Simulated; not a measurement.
## Cr, dhcp: geometry optimisation

Computed with an electronic-structure code, DFT, BLYP, plane waves (420 eV) with PAW, scalar-relativistic. The PAW files were generated under PBE, with cores re-solved for the functional.

k-point mesh 14×14×4, Fermi-Dirac smearing 0.05 eV, starting moments 1.50 ×4 μB. Cell and atoms relax.

Starting structure:

```yaml
crystal:
  lattice:
    - [2.569259227, 0.0, 0.0]
    - [-1.2846296135, 2.2250437595, 0.0]
    - [0.0, 0.0, 8.3912006354]
  atoms:
    - { symbol: Cr, position: [0.0, 0.0, 0.0], spin: 1.5 }
    - { symbol: Cr, position: [0.0, 0.0, 0.5], spin: 1.5 }
    - { symbol: Cr, position: [0.3333333333, 0.6666666667, 0.25], spin: 1.5 }
    - { symbol: Cr, position: [0.6666666667, 0.3333333333, 0.75], spin: 1.5 }
hamiltonian:
  xc: blyp
  pseudopotentials:
    kind: paw
    paw:
      Cr: "pseudopotentials/Cr.paw"
basis:
  ecutwfc: 420
  fft_grid_basis: typed
kpoints:
  mp_grid: { grid: [14, 14, 4], shift: [0, 0, 0] }
magnetization:
  spin_polarized: true
scf:
  occupations: { method: fermi_dirac, width: 0.05 }
relax:
  max_steps: 60
  f_tol: 0.01
  cell: {}
output:
  write_density: true
  write_potential: true
  elf: true
  volumetric_format: npy
```

What cell does the relaxation end in?

P6_3/mmc with a = 2.517 Å, c = 8.968 Å (c/a = 3.563); 12.30 Å³ per atom against 11.99 at the start (2.6 %).

How much energy does the relaxation gain?

31.4 meV per atom.

Path of the relaxation (the plane waves are chosen anew near the end, which can shift the energy a little):

```csv
step,E − E(final) (meV/atom),V (Å³/atom),P (GPa),max force (eV/Å)
0,31.42,11.993,5.03,0.000
1,22.73,12.221,0.68,0.000
2,9.23,12.564,-5.02,0.000
3,5.12,12.539,-4.37,0.000
4,1.34,12.300,-0.32,0.000
5,1.30,12.282,-0.01,0.000
6,0.05,12.282,0.24,0.000
7,0.01,12.297,0.04,0.000
8,0.01,12.298,0.00,0.000
9,0.00,12.298,0.00,0.000
```

Which magnetic state does it end in?

non-magnetic.

Timing: the BLYP relaxation behind this (4 atoms in its input) took 1.9 min (wall time) on 2 threads of Intel Xeon Platinum 8259CL (Skylake/Cascade Lake). The host was shared with other jobs. The program was a development build.
